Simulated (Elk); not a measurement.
## Eigenvalues along a path: a virtual crystal with nuclear charges 71.41

```
cell (Å)
  0.0000 2.4038 2.4038
  2.4038 0.0000 2.4038
  2.4038 2.4038 0.0000
atom  nuclear charge  fractional position
  1  71.41  0.0000 0.0000 0.0000
```

This is a prototype cell at a chosen volume, and whether it is the ground state is a separate question.

All numbers are PBE results (scalar-relativistic) from Elk 11.2.3 (with local patches), with a Γ-centred 14×14×14 k mesh, Fermi–Dirac smearing of 0.082 eV, R·Kmax = 7.5, lmax = 8, sphere radii Z=71.41 2.60 bohr, no spin polarisation. Methods: all-electron APW+lo with Dirac cores.

This run: fcc structure.

Fractional nuclear charges stand for the mean of neighbouring elements (virtual-crystal approximation).

Spin–orbit coupling is left out of the bands (the Dirac cores keep it), which matters for the heavy atoms. Elk's basis wasn't converged run by run.

Path points, in fractions of the reciprocal vectors: Γ (0.000, 0.000, 0.000), X (0.500, 0.000, 0.500), U (0.625, 0.250, 0.625), K (0.375, 0.375, 0.750), L (0.500, 0.500, 0.500), W (0.500, 0.250, 0.750). The distance column jumps between branches of the path. Levels in eV from the Fermi level; bands 5 to 17, counted from the lowest band of the run. The gap is zero.

```
# k(1/Å) point b5 b6 b7 b8 b9 b10 b11 b12 b13 b14 b15 b16 b17
0.000 Γ -7.75 -7.73 -7.73 -7.73 -7.66 -7.66 -7.66 -6.37 1.85 1.85 1.85 4.21 4.21
0.187 - -7.75 -7.72 -7.72 -7.72 -7.66 -7.66 -7.66 -6.18 1.62 1.96 1.96 3.92 4.28
0.373 - -7.74 -7.72 -7.72 -7.72 -7.67 -7.67 -7.67 -5.62 1.04 2.29 2.29 3.17 4.49
0.560 - -7.73 -7.72 -7.71 -7.71 -7.69 -7.68 -7.68 -4.75 0.36 2.23 2.84 2.84 4.82
0.747 - -7.72 -7.71 -7.70 -7.70 -7.70 -7.69 -7.69 -3.74 -0.27 1.46 3.61 3.61 5.21
0.934 - -7.72 -7.71 -7.70 -7.70 -7.70 -7.70 -7.70 -2.85 -0.76 1.17 4.59 4.59 5.60
1.120 - -7.73 -7.71 -7.71 -7.71 -7.69 -7.69 -7.68 -2.41 -1.07 1.51 5.71 5.71 5.87
1.307 X -7.73 -7.71 -7.71 -7.70 -7.69 -7.69 -7.68 -2.31 -1.18 1.84 5.97 6.48 6.48
1.461 - -7.73 -7.71 -7.71 -7.70 -7.69 -7.69 -7.68 -2.19 -1.11 1.67 5.52 6.39 6.78
1.615 - -7.73 -7.72 -7.70 -7.70 -7.70 -7.68 -7.68 -1.87 -0.95 1.26 4.71 6.10 6.23
1.769 U -7.73 -7.73 -7.70 -7.70 -7.70 -7.68 -7.68 -1.40 -0.84 0.81 3.96 5.51 5.67
2.569 K -7.73 -7.73 -7.70 -7.70 -7.70 -7.68 -7.68 -1.40 -0.84 0.81 3.96 5.51 5.67
2.743 - -7.74 -7.72 -7.71 -7.71 -7.70 -7.68 -7.68 -1.16 -0.70 0.40 3.30 5.05 5.53
2.916 - -7.74 -7.72 -7.71 -7.71 -7.69 -7.68 -7.67 -1.93 0.01 0.15 2.91 4.37 6.30
3.089 - -7.74 -7.72 -7.72 -7.70 -7.69 -7.69 -7.67 -2.96 0.13 0.78 2.77 3.70 6.44
3.262 - -7.73 -7.72 -7.71 -7.70 -7.70 -7.69 -7.67 -4.02 0.33 1.48 2.89 3.08 5.54
3.436 - -7.73 -7.73 -7.71 -7.70 -7.70 -7.68 -7.66 -4.97 0.72 1.97 2.56 3.21 4.68
3.609 - -7.74 -7.72 -7.72 -7.71 -7.68 -7.67 -7.66 -5.72 1.22 2.08 2.17 3.65 4.27
3.782 - -7.75 -7.73 -7.72 -7.72 -7.66 -7.66 -7.66 -6.20 1.66 1.93 1.94 4.04 4.20
3.955 Γ -7.75 -7.73 -7.73 -7.73 -7.66 -7.66 -7.66 -6.37 1.85 1.85 1.85 4.21 4.21
4.144 - -7.75 -7.73 -7.72 -7.72 -7.66 -7.66 -7.66 -6.17 1.64 1.95 1.95 4.11 4.11
4.333 - -7.74 -7.73 -7.71 -7.71 -7.67 -7.67 -7.66 -5.61 1.13 2.14 2.14 3.99 3.99
4.521 - -7.74 -7.72 -7.71 -7.71 -7.69 -7.69 -7.66 -4.78 0.60 2.15 2.15 4.20 4.20
4.710 - -7.75 -7.72 -7.72 -7.71 -7.69 -7.69 -7.66 -3.86 0.25 1.94 1.94 4.87 4.87
4.899 - -7.75 -7.73 -7.73 -7.69 -7.68 -7.68 -7.66 -3.14 0.18 1.74 1.74 5.62 5.62
5.087 L -7.75 -7.73 -7.73 -7.69 -7.68 -7.68 -7.66 -2.89 0.23 1.66 1.66 5.96 5.96
5.241 - -7.75 -7.73 -7.73 -7.69 -7.68 -7.68 -7.66 -2.75 0.12 1.52 1.78 5.91 6.08
5.395 - -7.74 -7.73 -7.73 -7.69 -7.68 -7.68 -7.67 -2.34 -0.15 1.16 2.11 5.71 6.44
5.549 - -7.74 -7.73 -7.73 -7.69 -7.69 -7.68 -7.68 -1.73 -0.48 0.72 2.60 5.37 6.95
5.703 - -7.73 -7.72 -7.72 -7.70 -7.69 -7.69 -7.68 -1.01 -0.78 0.34 2.91 5.28 7.10
5.857 - -7.73 -7.72 -7.71 -7.70 -7.69 -7.69 -7.68 -0.99 -0.33 0.09 2.68 5.93 7.15
6.011 W -7.73 -7.73 -7.72 -7.70 -7.70 -7.70 -7.68 -1.06 0.00 0.00 2.44 6.49 7.54
6.175 - -7.73 -7.72 -7.72 -7.70 -7.69 -7.69 -7.68 -1.33 -0.49 0.57 2.95 6.49 7.54
6.338 - -7.73 -7.72 -7.71 -7.70 -7.69 -7.69 -7.68 -1.81 -0.87 1.16 4.10 6.50 7.20
6.502 - -7.73 -7.71 -7.71 -7.70 -7.69 -7.69 -7.68 -2.18 -1.10 1.64 5.37 6.50 6.71
6.665 X -7.73 -7.71 -7.71 -7.70 -7.69 -7.69 -7.68 -2.31 -1.18 1.84 5.97 6.48 6.48
```

The Elk run behind this took 38 s of wall time on one thread of AMD EPYC 7571. Command: `OMP_NUM_THREADS=1 elk`. The host was shared with other jobs, which can slow a run.
